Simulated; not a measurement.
# Structure search for GaW

Level of theory: DFT PBE, scalar-relativistic, plane waves, PAW. Settings: cutoff 420 eV, Γ-centred meshes spaced at most about 0.3 Å⁻¹, and about 0.25 Å⁻¹ or finer for metals (2π included), Gaussian smearing. No spin polarisation.

Formation energies are uncorrected and refer to the elements' standard structures at the same level.

These are static total energies at zero pressure. Larger cells and other orderings weren't all tried, so the list isn't exhaustive. These runs have no spin–orbit coupling, which can matter for W.

Invented guesses were relaxed alike, and ends that match in structure were merged. ΔE counts from the first row. Coordination counts all near atoms (those within 1.25 times the shortest distance at each site; a plus sign parts nearer from farther groups). The ends were matched against large subsets of the Crystallography Open Database and the Materials Project, so a missing match doesn't prove that a structure is unreported.

| # | reached from | type and space group | atoms | Å³/atom | coordination | ΔE (meV/atom) | gap on mesh (eV) | in databases |
| --- | --- | --- | --- | --- | --- | --- | --- | --- |
| 1 | NiAs type (P6_3/mmc) | P6_3/mmc (No. 194) | 4 | 15.7 | Ga 12, W 12 | 0 | 0.00 | no match |
| 2 | YbPb type (P4/mmm) | CuAu (L1_0), P4/mmm (No. 123) | 2 | 15.6 | Ga 12, W 12 | 227 | 0.00 | no match |
| 3 | a relaxed cell, shaken at random and relaxed again | tetragonally distorted caesium chloride, P4/mmm (No. 123) | 2 | 15.4 | Ga 10+4, W 10+4 | 269 | 0.00 | no match |
| 4 | ZrRu type (Pm-3m) | caesium chloride, Pm-3m (No. 221) | 2 | 15.3 | Ga 8+6, W 8+6 | 311 | 0.00 | no match |
| 5 | SmP type (Fm-3m) | rock salt, Fm-3m (No. 225) | 2 | 16.9 | Ga 6, W 6 | 769 | 0.00 | no match |
| 6 | random cell | zinc blende, F-43m (No. 216) | 2 | 23.5 | Ga 4, W 4 | 1977 | 0.00 | no match |

The lowest: Space group P6_3/mmc (No. 194), hexagonal, a = 2.872 Å, c = 8.782 Å. Ga is surrounded by 6 W at 2.75 Å and 6 Ga at 2.87 Å; W is surrounded by 6 Ga at 2.75 Å and 6 W at 2.87 Å. Its energy over the elements is +0.16 eV/atom. It can't be a ground state, since the elements alone are lower. An observed structure of this formula, if there is one, may be missing.

```
Ga W
1.0
     2.87187    0.00000    0.00000
    -1.43593    2.48711    0.00000
     0.00000    0.00000    8.78184
Ga W
2 2
Direct
  0.33333 0.66667 0.25000
  0.66667 0.33333 0.75000
  0.00000 0.00000 0.00000
  0.00000 0.00000 0.50000
```

The second: Space group P4/mmm (No. 123), tetragonal, a = 2.727 Å, c = 4.205 Å. Around Ga lie 4 Ga at 2.73 Å and 8 W at 2.85 Å; W has 4 W at 2.73 Å and 8 Ga at 2.85 Å. Counting all near atoms, the first and the second both have Ga 12, W 12. Shaken at random and relaxed again, row 4 falls into row 3, 42 meV/atom lower, so it is a saddle point or a shallow minimum. Cells without such a test can be saddle points. Some types were kept out of the candidates beforehand, so the set may lack a known form.
